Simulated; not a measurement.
Theory: DFT PBE, scalar-relativistic, plane waves, PAW. All cells share a 420 eV cutoff and Γ-centred k meshes spaced about 0.3 Å⁻¹ or finer (0.25 for metals, 2π included). No spin polarisation.

Temperature and zero-point effects are left out.

Two relaxed structures of NbAlF₃:

1.

```cif
data_structure
_symmetry_space_group_name_H-M 'Cmcm'
_symmetry_Int_Tables_number 63
_cell_length_a 2.7170
_cell_length_b 11.4898
_cell_length_c 8.5029
_cell_angle_alpha 90.000
_cell_angle_beta 90.000
_cell_angle_gamma 90.000
_cell_volume 265.44
loop_
_atom_site_label
_atom_site_type_symbol
_atom_site_symmetry_multiplicity
_atom_site_Wyckoff_symbol
_atom_site_fract_x
_atom_site_fract_y
_atom_site_fract_z
_atom_site_occupancy
Al1 Al 4 c 0.50000 0.26508 0.25000 1
Nb1 Nb 4 a 0.00000 0.00000 0.50000 1
F1 F 4 c 0.50000 0.48562 0.25000 1
F2 F 8 f 0.50000 0.14132 0.41296 1
```

2.

```cif
data_structure
_symmetry_space_group_name_H-M 'P-31m'
_symmetry_Int_Tables_number 162
_cell_length_a 4.7072
_cell_length_b 4.7072
_cell_length_c 11.0185
_cell_angle_alpha 90.000
_cell_angle_beta 90.000
_cell_angle_gamma 120.000
_cell_volume 211.44
loop_
_atom_site_label
_atom_site_type_symbol
_atom_site_symmetry_multiplicity
_atom_site_Wyckoff_symbol
_atom_site_fract_x
_atom_site_fract_y
_atom_site_fract_z
_atom_site_occupancy
Al1 Al 2 c 0.66667 0.33333 0.00000 1
Nb1 Nb 2 d 0.33333 0.66667 0.50000 1
F1 F 6 k 0.63496 0.63496 0.09161 1
```

Problem. Which is lower in energy, and by how much?

Solution. Cell 2 is lower, by 130 meV/atom. Cell 1 has space group Cmcm (No. 63), 13.3 Å³/atom and no gap on its mesh; cell 2 has space group P-31m (No. 162), 21.1 Å³/atom and no gap. Counting F atoms around Al and Nb (those within 1.25 times the shortest such distance or 1.15 times the sum of covalent radii, 1.27 where that leaves under three; a plus sign parts nearer from farther groups; the shortest distance is added where it exceeds 1.18 times the sum of covalent radii), cell 1 has Nb 6, Al 2 and cell 2 has Nb 6+6 from 4.7 Å, Al 6. In cell 1, Al is surrounded by 2 F at 1.99 Å and 1 F at 2.53 Å; around Nb lie 6 F at 2.13–2.24 Å and 2 Nb at 2.72 Å; around F on a site of symmetry m2m lie 2 Nb at 2.13 Å, 1 Al at 2.53 Å and 6 F at 2.64–2.72 Å; 1 more site not described. In cell 2, Al has 6 F at 1.81 Å; around Nb lie 3 Nb at 2.72 Å; F has 2 Al at 1.81 Å. Both come from trial cells of a structure search, whose lowest cell (R-3, 14.1 Å³/atom) lies 22 meV/atom below the lower of the two.

No dispersion correction is applied, so the spacing and binding between layers, chains or molecules are poorly described (P-31m), and this can change margins and order among such cells. A magnetic state wasn't ruled out in cells without spin, among them Cmcm, P-31m. With atoms moved at random, cell 2 went lower on a coarse mesh, which no converged run confirmed. Other cells relaxed within their symmetry can be saddle points. Some structure types and database cells were kept out of the candidates from the start, so a known form may be missing.

Time and hardware: 3 of the runs behind this (PBE cell relaxation; inputs of 10 atoms) took 31 s to 4.6 min of wall time each, on one thread of AMD EPYC 9R45 (Zen 5). Launch command: `dft run input.yaml --threads 1 --pin off --max-ram 2560MiB --backend cpu --events-out ev --progress --plain --runs-dir out`. The hosts were shared, and the program was a development build.
